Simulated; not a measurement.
Method: DFT PBE, scalar-relativistic, plane waves, PAW. Plane waves to 420 eV, a 12×12×2 mesh through Γ for the 9-atom cell and 0.02 eV Gaussian smearing; no spin polarisation.

Energies over the elements count from the elements' standard structures at the same level, with no fitted energy shifts.

Problem. Propose a candidate for a trigonal narrow-gap semiconductor with formula Hf2ZrSe6, with a gap near 0.4 eV, a formation energy near −1.35 eV/atom and a density near 5.9 g/cm³, in a cell of 9 atoms.

Solution. Hf2ZrSe6, space group P-3m1 (No. 164). Zr has 6 Se at 2.70 Å; around Hf lie 6 Se at 2.69 Å; Se on its first site is surrounded by 3 Hf at 2.69 Å; around Se on its second site lie 3 Hf at 2.69 Å; 1 more site not described.

Space group P-3m1 (No. 164). a = 3.781 Å, b = 3.781 Å, c = 20.990 Å, α = 90.00°, β = 90.00°, γ = 120.00°
| atom | site | symmetry | x | y | z |
| --- | --- | --- | --- | --- | --- |
| Zr | 1a | -3m. | 0.0000 | 0.0000 | 0.0000 |
| Hf | 2c | 3m. | 0.0000 | 0.0000 | 0.3321 |
| Se | 2d | 3m. | 0.6667 | 0.3333 | 0.2572 |
| Se | 2d | 3m. | 0.6667 | 0.3333 | 0.5930 |
| Se | 2d | 3m. | 0.6667 | 0.3333 | 0.9242 |

* Volume per atom: 28.9 Å³
* Density: 5.9 g/cm³
* Formation energy: −1.348 eV/atom
* Gap on the 12×12×2 mesh of the 9-atom cell: 0.43 eV

It was reached by relaxing an invented guess, and it needn't be the stable form of this composition. The answer needn't be unique; the calculation gave this one.

Weakly bound directions are ill-defined at this level, which has no dispersion term. Spin–orbit coupling, which can matter for Hf, is left out. Kohn–Sham gaps at this level usually fall short of measured ones. The reference form of Se is held partly by dispersion forces, which this level lacks. A structure relaxed within its symmetry needn't be a true minimum.

Wall-clock times with 9 atoms in the input, where recorded: PBE single point, 9.6 s; PBE cell relaxation (2 runs), 1.9 to 10 min each. They ran on one thread of Arm Neoverse V1. Launch command: `dft run input.yaml --threads 1 --pin off --max-ram 2560MiB --backend cpu --events-out ev --progress --plain --runs-dir out`. Each time covers all that its run computed. The hosts were shared, so the times are rough. The program was a development build.
